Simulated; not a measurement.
Method: PBE with spin–orbit coupling; two-component spinors; PAW, 420 eV, Γ-centred 10×10×10 mesh, 0.05 eV Gaussian smearing. The datasets are the program's generated set soft_2.

The calculation on XS, where X is one element, gave:

* Space group: Fm-3m (No. 225)
* Conventional cell: a = 5.880 Å, b = 5.880 Å, c = 5.880 Å, α = 90.00°, β = 90.00°, γ = 90.00°
* Volume: 25.41 Å³/atom
* Band gap: zero (metallic)
* Density of states at the Fermi level: 0.69 states/(eV·atom)
* Magnetic state: non-magnetic
* Site spin moments: none
* f electrons (orthogonalised atomic orbitals): X 0.25
* Bulk modulus (Birch–Murnaghan): 80 GPa
* Pressure derivative B0′: 4.6

Sites: X on 4b, S on 4a.

Q: Which element is X?
A. Pr
B. Ba
C. Cs
D. La

A: D. X is La, so the compound is LaS.

The start was a prototype's sites filled with these elements; the Crystallography Open Database holds the compound in this structure.

Time and hardware: 6 of the runs behind this (inputs of 2 atoms) took 1.5 to 6.3 s of wall time each (median 1.7 s), on 4 threads of AMD EPYC 9B45 (Zen 5). The hosts were shared, so the times are rough. The program was a development build.
